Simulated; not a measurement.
# SrFeO3 (element-swapped structure): how the settings move a single-point run

How sensitive is a single-point run of SrFeO3 (element-swapped structure) to its settings? A reference run comes first, then three runs with altered input.

Program: an electronic-structure code. Level of theory: reference: DFT PBE+U, plane waves, PAW, scalar-relativistic, collinear spin. These are calculated values, not measurements.

1 further run of the same task is left out (it didn't finish).

### Step 1. The system as given

It takes space group Pm-3m (No. 221, cubic). Conventional cell: a = 3.878 Å, b = 3.878 Å, c = 3.878 Å, α = 90.00°, β = 90.00°, γ = 90.00°. Around Fe (site symmetry m-3m) lie 6 O at 1.94 Å. O (site symmetry 4/mmm) has 2 Fe at 1.94 Å and 4 Sr at 2.74 Å as nearest neighbours. Sr (site symmetry m-3m) has 12 O at 2.74 Å as nearest neighbours.

Coordinates:

```xyz
5
Lattice="3.8782 0.0000 0.0000 0.0000 3.8782 0.0000 0.0000 0.0000 3.8782" Properties=species:S:1:pos:R:3 pbc="T T T"
Fe    0.0000    0.0000    0.0000
O     1.9391    0.0000    0.0000
O     0.0000    1.9391    0.0000
O     0.0000    0.0000    1.9391
Sr    1.9391    1.9391    1.9391
```

### Step 2. Reference

Input file input.yaml:

```yaml
crystal:
  lattice:
    - [3.87817779, 0.0, 0.0]
    - [0.0, 3.87817779, 0.0]
    - [0.0, 0.0, 3.87817779]
  atoms:
    - { symbol: Fe, position: [0.0, 0.0, 0.0], spin: 3.6 }
    - { symbol: O, position: [0.5, 0.0, 0.0] }
    - { symbol: O, position: [0.0, 0.5, 0.0] }
    - { symbol: O, position: [0.0, 0.0, 0.5] }
    - { symbol: Sr, position: [0.5, 0.5, 0.5] }
kpoints:
  mp_grid: { grid: [5, 5, 5], shift: [0, 0, 0] }
magnetization:
  spin_polarized: true
scf:
  occupations: { method: fermi_dirac }
hamiltonian:
  pseudopotentials: { kind: paw }
  xc: pbe
  hubbard:
    projectors: all-electron-ortho-atomic
    sites: [{ species: Fe, l: d, u_eff: 5.16 }]
basis:
  ecutwfc: 420
output:
  forces: true
  stress: true
  eigenvalues: true
```

On the command line:

```console
dft run input.yaml --threads 1 --pin off --max-ram 2560MiB --backend cpu --events-out ev --progress --plain --runs-dir out
```

The log of the run (excerpt; [...] marks lines left out):

```text
Warning: RAYON_NUM_THREADS=1 ignored (pool sized by the plan → 1); use --threads N
Fe: projections on atomic orbitals take those of the free atom [Ne] 3s2 3p6 3d6 4s2, of charge +0.00 (hamiltonian.pseudopotentials.projection_atoms); the dataset's partial waves leave at most 1.1e-6 of an orbital's norm unspanned inside its sphere
O: projections on atomic orbitals take those of the free atom [He] 2s2 2p4, of charge +0.00 (hamiltonian.pseudopotentials.projection_atoms); the dataset's partial waves leave at most 1.9e-8 of an orbital's norm unspanned inside its sphere
Sr: projections on atomic orbitals take those of the free atom [Ar 3d10] 4s2 4p6 5s2, of charge +0.00 (hamiltonian.pseudopotentials.projection_atoms); the dataset's partial waves leave at most 2.8e-6 of an orbital's norm unspanned inside its sphere
[...]
Pseudopotentials: kind: paw
Pseudopotential: Fe, paw, valence charge 16, recommended cutoff 420 eV (normal), Fe.paw
Pseudopotential: O, paw, valence charge 6, recommended cutoff 420 eV (normal), O.paw
Pseudopotential: Sr, paw, valence charge 10, recommended cutoff 420 eV (normal), Sr.paw
Functional definition: PBE
[...]
Crystal: 5 atoms, lattice volume = 58.329 Å³
Basis set: ecut = 420 eV, 1141 PW (Γ), exchange–correlation on 54×54×54 points (8 copies of the dense FFT grid, shifted against one another)
Bands: 29, of which v1, the nominal top of the filled ones, is band 22 counted from 1 (21 counted from 0)
[...]
the search or the solves at the SCF's close seem to have found levels that the self-consistency loop had missed (the run counts 1). By its estimate they hold under 1e-12 electrons; where the run keeps them, the occupations were computed again with them
SCF converged after 18 iterations
an eigenvalue changed by more than its tolerance at an iteration that met the thresholds in force, so the SCF went on 1 time: the last check found none over its tolerance
Magnetization: 4.1671 μB (24.0836 up, 19.9164 down)
Absolute magnetization: 4.3816 μB (∫|ρ↑−ρ↓|, with the PAW one-centre terms)
Spin contamination: 0.2190 ħ² per cell (⟨S²⟩ above its minimum at these occupations)
Per-site moments (μB) at R_I (Å): [(3.5852727048646846, 0.7998741691875), (0.062011095375012884, 0.7998741691875), (0.062011095375014515, 0.7998741691875), (0.06201109537501431, 0.7998741691875), (0.006031545391746202, 1.131192898256874)]
Free energy (F): -9726.413651 eV
[...]
E sigma→0 (E₀):  -9726.386283 eV
Entropy (-TS):   -0.054737 eV (-10.947 meV/atom)
Fermi energy:    10.088927 eV
[...]
--- Forces (eV/Å), atoms counted from 1 ---
  atom   1  Fe    -0.00000000     0.00000000    -0.00000000
  atom   2  O      0.00000000    -0.00000000    -0.00000000
  atom   3  O      0.00000000     0.00000000    -0.00000000
  atom   4  O      0.00000000     0.00000000     0.00000000
  atom   5  Sr     0.00000000     0.00000000     0.00000000
[...]
--- Stress (GPa, compression-positive) ---
        4.167250       0.000000       0.000000
       -0.000000       4.167250       0.000000
        0.000000       0.000000       4.167250
  P = ⅓ Tr σ = 4.1673 GPa (41.673 kbar)
--- Band table (eV; the first three rows and the last of 20) ---
[...]
Occupation matrices written to <dir>
```

Run time: 3.5 s. Hardware: 1 thread of Intel Xeon 6975P-C (Granite Rapids), shared host; peak memory 0.39 GiB.

### Step 3. Changing settings: pseudopotentials.source jth

Edit input.yaml of step 2 so:

```diff
@@ -18,3 +18,3 @@
 hamiltonian:
-  pseudopotentials: { kind: paw }
+  pseudopotentials: { kind: paw, source: jth }
   xc: pbe
```

On the command line:

```console
dft run input.yaml --threads 1 --pin off --max-ram 2560MiB --backend cpu --events-out ev --progress --plain --runs-dir out
```

The log of the run (excerpt; [...] marks lines left out):

```text
Warning: basis.ecutwfc = 420 eV is below the records' recommended 1380 eV, and the density's cutoff is lower with it unless basis.ecutrho_ratio is high enough to keep the records' density cutoff: compare with a run at a higher cutoff
Warning: <dir> the checks of this Fe dataset prove no rule for summing its radial tables, as where they were carried onto another mesh than they were made on, and Gregory's rule is taken, under which a leading mesh point left out moves its sums only by what lay on the interval it spanned. [...]
Warning: <dir> the checks of this O dataset prove no rule for summing its radial tables, as where they were carried onto another mesh than they were made on, and Gregory's rule is taken, under which a leading mesh point left out moves its sums only by what lay on the interval it spanned. [...]
Warning: <dir> the checks of this Sr dataset prove no rule for summing its radial tables, as where they were carried onto another mesh than they were made on, and Gregory's rule is taken, under which a leading mesh point left out moves its sums only by what lay on the interval it spanned. [...]
Warning: RAYON_NUM_THREADS=1 ignored (pool sized by the plan → 1); use --threads N
[...]
SCF iter  18: F=-9721.837669 eV  HF=-9721.837669 eV  |F-HF|=2.19e-9  |Δ(HF+E_count)|=   2.07e-8  Δρ=1.73e-6 (↑1.54e-6 ↓1.73e-6)  dr2=4.24e-9  dr2_m=6.82e-10  M=4.173 μB ∫|m|=4.369 μB  ethr=1.97e-10  ⟨swp⟩=2.2  Hψ=1913  notcnv=0
[...]
SCF converged after 18 iterations
an eigenvalue changed by more than its tolerance at an iteration that met the thresholds in force, so the SCF went on 1 time: the last check found none over its tolerance
Magnetization: 4.1734 μB (24.0867 up, 19.9133 down)
Absolute magnetization: 4.3866 μB (∫|ρ↑−ρ↓|, with the PAW one-centre terms)
Spin contamination: 0.2192 ħ² per cell (⟨S²⟩ above its minimum at these occupations)
Per-site moments (μB) at R_I (Å): [(3.570592841931887, 0.7998741691875), (0.06368153330772626, 0.7998741691875), (0.06368153330772587, 0.7998741691875), (0.06368153330772547, 0.7998741691875), (0.005423680686390351, 1.131192898256874)]
Free energy (F): -9721.837669 eV
[...]
E sigma→0 (E₀):  -9721.810346 eV
Entropy (-TS):   -0.054645 eV (-10.929 meV/atom)
Fermi energy:    10.401359 eV
[...]
--- Forces (eV/Å), atoms counted from 1 ---
  atom   1  Fe    -0.00000000     0.00000000    -0.00000000
  atom   2  O      0.00000000    -0.00000000     0.00000000
  atom   3  O      0.00000000     0.00000000     0.00000000
  atom   4  O      0.00000000     0.00000000     0.00000000
  atom   5  Sr     0.00000000     0.00000000    -0.00000000
[...]
--- Stress (GPa, compression-positive) ---
        3.940590      -0.000000       0.000000
        0.000000       3.940590       0.000000
        0.000000       0.000000       3.940590
  P = ⅓ Tr σ = 3.9406 GPa (39.406 kbar)
--- Band table (eV; the first three rows and the last of 20) ---
[...]
Occupation matrices written to <dir>
```

Run time: 3 s. Hardware: 1 thread of Intel Xeon 6975P-C (Granite Rapids), shared host; peak memory 0.37 GiB.

Total energies don't compare across a change of potentials; pressure, gap, moments and forces, where computed, barely move. The cutoff is far under what these potentials recommend, so these values carry a basis error that can be large.

### Step 4. Changed: ecutrho_ratio 9, xc_grid 2

Edit input.yaml of step 2 so:

```diff
@@ -25,2 +25,4 @@
   ecutwfc: 420
+  ecutrho_ratio: 9
+  xc_grid: 2
 output:
@@ -29 +31,5 @@
   eigenvalues: true
+  write_density: true
+  write_potential: true
+  elf: true
+  volumetric_format: npy
```

On the command line:

```console
dft run input.yaml --threads 1 --pin off --max-ram 2560MiB --backend cpu --events-out ev --progress --plain --runs-dir out
```

The log of the run (excerpt; [...] marks lines left out):

```text
Warning: RAYON_NUM_THREADS=1 ignored (pool sized by the plan → 1); use --threads N
Fe: projections on atomic orbitals take those of the free atom [Ne] 3s2 3p6 3d6 4s2, of charge +0.00 (hamiltonian.pseudopotentials.projection_atoms); the dataset's partial waves leave at most 1.1e-6 of an orbital's norm unspanned inside its sphere
O: projections on atomic orbitals take those of the free atom [He] 2s2 2p4, of charge +0.00 (hamiltonian.pseudopotentials.projection_atoms); the dataset's partial waves leave at most 1.9e-8 of an orbital's norm unspanned inside its sphere
Sr: projections on atomic orbitals take those of the free atom [Ar 3d10] 4s2 4p6 5s2, of charge +0.00 (hamiltonian.pseudopotentials.projection_atoms); the dataset's partial waves leave at most 2.8e-6 of an orbital's norm unspanned inside its sphere
[...]
Pseudopotentials: kind: paw
[...]
Per-site moments (μB) at R_I (Å): [(3.5847751410274933, 0.7998741691875), (0.06202723506742945, 0.7998741691875), (0.06202723506742803, 0.7998741691875), (0.06202723506742809, 0.7998741691875), (0.006028299906644045, 1.131192898256874)]
Free energy (F): -9726.413649 eV
[...]
E sigma→0 (E₀):  -9726.386281 eV
Entropy (-TS):   -0.054737 eV (-10.947 meV/atom)
Fermi energy:    10.088930 eV
[...]
--- Forces (eV/Å), atoms counted from 1 ---
  atom   1  Fe    -0.00000000     0.00000000    -0.00000000
  atom   2  O      0.00000000    -0.00000000     0.00000000
  atom   3  O      0.00000000    -0.00000000     0.00000000
  atom   4  O      0.00000000     0.00000000    -0.00000000
  atom   5  Sr     0.00000000    -0.00000000     0.00000000
[...]
--- Stress (GPa, compression-positive) ---
        4.167225       0.000000       0.000000
       -0.000000       4.167225       0.000000
        0.000000       0.000000       4.167225
  P = ⅓ Tr σ = 4.1672 GPa (41.672 kbar)
--- Band table (eV; the first three rows and the last of 20) ---
[...]
Occupation matrices written to <dir>
```

Wall time 4.3 s (1 thread of Intel Xeon 6975P-C (Granite Rapids), shared host); peak memory 0.46 GiB.

Changing the numerical grids leaves the energy as it was (0.0 meV/atom).

### Step 5. Variant: occupations.method methfessel_paxton, occupations.width 0.2

Edit input.yaml of step 2 so:

```diff
@@ -16,3 +16,3 @@
 scf:
-  occupations: { method: fermi_dirac }
+  occupations: { method: methfessel_paxton, width: 0.2 }
 hamiltonian:
```

On the command line:

```console
dft run input.yaml --threads 1 --pin off --max-ram 2560MiB --backend cpu --events-out ev --progress --plain --runs-dir out
```

The log of the run (excerpt; [...] marks lines left out):

```text
Warning: RAYON_NUM_THREADS=1 ignored (pool sized by the plan → 1); use --threads N
Fe: projections on atomic orbitals take those of the free atom [Ne] 3s2 3p6 3d6 4s2, of charge +0.00 (hamiltonian.pseudopotentials.projection_atoms); the dataset's partial waves leave at most 1.1e-6 of an orbital's norm unspanned inside its sphere
O: projections on atomic orbitals take those of the free atom [He] 2s2 2p4, of charge +0.00 (hamiltonian.pseudopotentials.projection_atoms); the dataset's partial waves leave at most 1.9e-8 of an orbital's norm unspanned inside its sphere
Sr: projections on atomic orbitals take those of the free atom [Ar 3d10] 4s2 4p6 5s2, of charge +0.00 (hamiltonian.pseudopotentials.projection_atoms); the dataset's partial waves leave at most 2.8e-6 of an orbital's norm unspanned inside its sphere
[...]
Pseudopotentials: kind: paw
[...]
Per-site moments (μB) at R_I (Å): [(3.5824522931702725, 0.7998741691875), (0.06752193213054791, 0.7998741691875), (0.0675219321305485, 0.7998741691875), (0.06752193213054769, 0.7998741691875), (0.005746277995235439, 1.131192898256874)]
Free energy (F): -9726.380929 eV
[...]
E sigma→0 (E₀):  -9726.379085 eV
Entropy (-TS):   -0.007375 eV (-1.475 meV/atom)
Fermi energy:    10.018594 eV
[...]
--- Forces (eV/Å), atoms counted from 1 ---
  atom   1  Fe    -0.00000000     0.00000000    -0.00000000
  atom   2  O      0.00000000    -0.00000000     0.00000000
  atom   3  O      0.00000000    -0.00000000    -0.00000000
  atom   4  O      0.00000000     0.00000000    -0.00000000
  atom   5  Sr     0.00000000    -0.00000000    -0.00000000
[...]
--- Stress (GPa, compression-positive) ---
        4.060044       0.000000       0.000000
        0.000000       4.060044      -0.000000
        0.000000      -0.000000       4.060044
  P = ⅓ Tr σ = 4.0600 GPa (40.600 kbar)
--- Band table (eV; the first three rows and the last of 20) ---
[...]
Occupation matrices written to <dir>
```

It took 3.4 s on 1 thread of Intel Xeon 6975P-C (Granite Rapids), shared host; peak memory 0.39 GiB.

Changing the smearing moves the energy by +1.4 meV/atom (σ→0 values). Cost: 19 SCF cycles against 18.

### Step 6. Side by side

```tsv
run	ending	energy change	pressure (GPa)	abs. moment (μB)	force (eV/Å)	cycles	time
reference	converged	0	4.2	4.38	0.00	18	3.5 s
1: pseudopotentials.source jth	converged	not comparable	3.9	4.39	0.00	18	3 s
2: ecutrho_ratio 9, xc_grid 2	converged	0.0 meV/atom	4.2	4.38	0.00	18	4.3 s
3: occupations.method methfessel_paxton, occupations.width 0.2	converged	+1.4 meV/atom (σ→0)	4.1	4.40	0.00	19	3.4 s
```

Times don't compare one to one where runs were asked for different outputs or read a saved state (see the inputs); cycles may leave out searches for a lower state.

Residual by cycle in the longest SCF loop of each run; runs are numbered as in the table. The quantity is the density residual dr2, in eV.

```tsv
cycle	reference	run 1	run 2	run 3
1	1.86	8.79	1.86	1.87
3	0.944	0.582	0.944	0.701
4	0.143	0.037	0.143	0.0765
6	0.00968	0.0125	0.00971	0.00601
8	2.7e-4	9.0e-4	2.7e-4	2.0e-4
9	2.4e-4	6.1e-4	2.4e-4	9.7e-5
11	1.3e-5	9.6e-6	1.3e-5	1.2e-4
12	2.9e-5	9.8e-6	2.9e-5	6.4e-6
14	7.2e-6	1.7e-6	7.2e-6	3.0e-4
16	2.4e-7	5.5e-7	2.4e-7	4.8e-6
17	4.6e-8	8.7e-8	4.6e-8	1.1e-6
19	-	-	-	3.4e-8
```

What this shows: Run 1 ran under the cutoff that the potentials recommend, as the log warns, so basis error is mixed into its values, and swamps them where the cutoff is far short.

The reference is no final answer either: its magnetic state comes from one start and may not be the lowest; the structure is made up and not relaxed.
